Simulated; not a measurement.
input.yaml

```yaml
crystal:
  lattice:
    - [-3.0742814475, 3.5001348098, 1.3945293113]
    - [3.5001348098, -3.0742814475, 1.3945293113]
    - [2.01535651, 2.01535651, -0.6145780982]
  atoms:
    - { symbol: Au, position: [0.0075260574, 0.9924739426, 0.0] }
    - { symbol: Au, position: [0.7424739426, 0.2575260574, 0.5] }
hamiltonian:
  xc: rpbe
  pseudopotentials:
    kind: paw
    paw:
      Au: "pseudopotentials/Au.paw"
basis:
  ecutwfc: 420
  fft_grid_basis: typed
kpoints:
  mp_grid: { grid: [19, 19, 18], shift: [0, 0, 0] }
magnetization:
  spin_polarized: false
scf:
  occupations: { method: fermi_dirac, width: 0.1 }
output:
  write_density: true
  write_potential: true
  elf: true
  volumetric_format: npy
```

and its output:

```
Engine: dft, aarch64-unknown-linux-gnu
Pseudopotentials: kind: paw
Pseudopotential: Au, paw, valence charge 19, recommended cutoff 420 eV (normal) 
Functional definition: RPBE
  parameter kappa = 0.804
  parameter beta = 0.06672455060314922
  exchange = rpbe_x(kappa = kappa, mu = beta*pi^2/3)
  correlation = pbe_c(beta = beta)
Crystal: 2 atoms, lattice volume = 38.675 Å³
Basis set: ecut = 420 eV, 759 PW (Γ)
Bands: 23, of which v1, the nominal top of the filled ones, is band 19 counted from 1 (18 counted from 0)
Symmetry: 4 space group operations
Space group: C2/c (ITA 15), of the structure as read, at distance tolerance 3.4e-5 Å
k-points: 1720 of 6498
Non-local potential: Au, projectors of the file, l = 0: 3, l = 1: 2, l = 2: 2, l = 3: 1
PAW form: soft (Blöchl's): semilocal exchange-correlation on the pseudo side does not see the compensation charge
PAW frozen core: Au, regenerated for the run's functional, and the local potential with it (the file was generated under x = pbe(κ = 0.804, μ = 0.2195149727645171), c = pbe(β = 0.06672455060314922))
PAW one-centre angular grid: Au, 590 points (default); XC on 64 Gauss nodes
Initial density: superposition of atomic densities (neutral atoms: chi_scale 0, normalization atom), corrected by the library's trained network
Initial wavefunctions: pseudopotential atomic-orbital guess
Functional: x = rpbe, c = pbe(β = 0.06672455060314922)
SCF iter   1: F=—  HF=-26326.877171 eV  |F-HF|=—  |Δ(HF+E_count)|=         —  Δρ=3.68e-3  dr2=4.57e-3  ethr=1.77e-3  ⟨swp⟩=4.8  Hψ=148561  notcnv=0
SCF iter   2: F=—  HF=-26326.877766 eV  |F-HF|=—  |Δ(HF+E_count)|=   5.95e-4  Δρ=1.73e-3  dr2=8.78e-4  ethr=1.20e-5  ⟨swp⟩=2.3  Hψ=70870  notcnv=0
SCF iter   3: F=—  HF=-26326.877848 eV  |F-HF|=—  |Δ(HF+E_count)|=   8.29e-5  Δρ=4.56e-4  dr2=5.50e-5  ethr=2.31e-6  ⟨swp⟩=2.0  Hψ=54892  notcnv=0
SCF iter   4: F=—  HF=-26326.877879 eV  |F-HF|=—  |Δ(HF+E_count)|=   3.09e-5  Δρ=8.13e-5  dr2=2.45e-6  ethr=1.45e-7  ⟨swp⟩=2.3  Hψ=64649  notcnv=0
SCF iter   5: F=—  HF=-26326.877880 eV  |F-HF|=—  |Δ(HF+E_count)|=   6.80e-7  Δρ=2.07e-5  dr2=1.91e-7  ethr=6.45e-9  ⟨swp⟩=2.0  Hψ=56663  notcnv=0
SCF iter   6: F=-26326.877880 eV  HF=-26326.877880 eV  |F-HF|=3.00e-9  |Δ(HF+E_count)|=   5.57e-8  Δρ=5.04e-6  dr2=1.29e-8  ethr=2.63e-10  ⟨swp⟩=2.6  Hψ=88618  notcnv=0
SCF 1 converged in 6 iterations: F = -26326.877880 eV  dr2 = 1.29e-8
SCF converged after 6 iterations
Free energy (F): -26326.877880 eV
Harris-Foulkes:  -26326.877880 eV  (|F-HF|=3.00e-9)
Internal energy: -26326.858157 eV  (E = F + TS)
E sigma→0 (E₀):  -26326.868019 eV
Entropy (-TS):   -0.019723 eV (-9.861 meV/atom)
Fermi energy:    17.430179 eV
--- Per-component energies (eV) ---
  E_band       = -517.843279
  E_kinetic    = 1207.886387
  E_local      = -3864.130453  (includes V_loc(G=0)·N_el)
  E_nonlocal   = 147.333438
  E_hartree    = 1630.942891
  E_xc         = -455.344078
  E_vxc        = -548.584093  (∫ρ·V_xc dr)
  E_paw        = -19441.746417  (= ΣΔE_a)
  E_vpaw       = -722.238337  (= ΣTr[D̂ρ^β])
  E_aug_tail   = 0.002946  (compensation charges beyond the density's cutoff)
  E_ewald      = -5551.708461
  E_core_change = -0.094409  (= ΣΔE_core)
  E_smearing   = -0.019723  (= −TS)
  E_closure    = 0.000000  (closes the sum)
  Σ components = -26326.877880   (vs F -26326.877880, Δ=0.00e0)
--- Band table (eV; the first three rows and the last of 1720) ---
  k-point 0: bands = ["-87.5875", "-87.5784", "-39.1524", "-39.0479", "-38.9970", "-38.9921", "-38.9873", "-38.9770", "8.8513", "11.2433", "11.8097", "12.3183", "13.2855", "13.7903", "14.4287", "14.8697", "15.1910", "15.4024", "15.9374", "17.7976", "20.8814", "28.2915", "32.0586"]
  k-point 1: bands = ["-87.5873", "-87.5784", "-39.1509", "-39.0505", "-39.0005", "-38.9918", "-38.9883", "-38.9769", "8.9214", "11.3074", "11.8202", "12.3348", "13.2641", "13.8218", "14.4161", "14.8147", "15.2206", "15.3911", "15.6908", "18.1130", "20.8634", "27.8625", "32.1590"]
  k-point 2: bands = ["-87.5868", "-87.5783", "-39.1464", "-39.0583", "-39.0106", "-38.9912", "-38.9908", "-38.9766", "9.1279", "11.4881", "11.8552", "12.3796", "13.2051", "13.9172", "14.3766", "14.6860", "15.2061", "15.2769", "15.3636", "18.8070", "20.8109", "26.8434", "32.4503"]
  k-point 1719: bands = ["-87.5795", "-87.5795", "-39.1595", "-39.1595", "-39.0260", "-39.0260", "-38.9769", "-38.9769", "11.1394", "11.1394", "12.4779", "12.4779", "14.2116", "14.2116", "14.9211", "14.9211", "15.7321", "15.7321", "17.0940", "17.0940", "20.0611", "20.0611", "30.6672"]
```

Time and hardware: the run behind this (2 atoms in its input) took 27 s of wall time on 2 threads of Arm Neoverse V2. The host was shared, and the program was a development build.
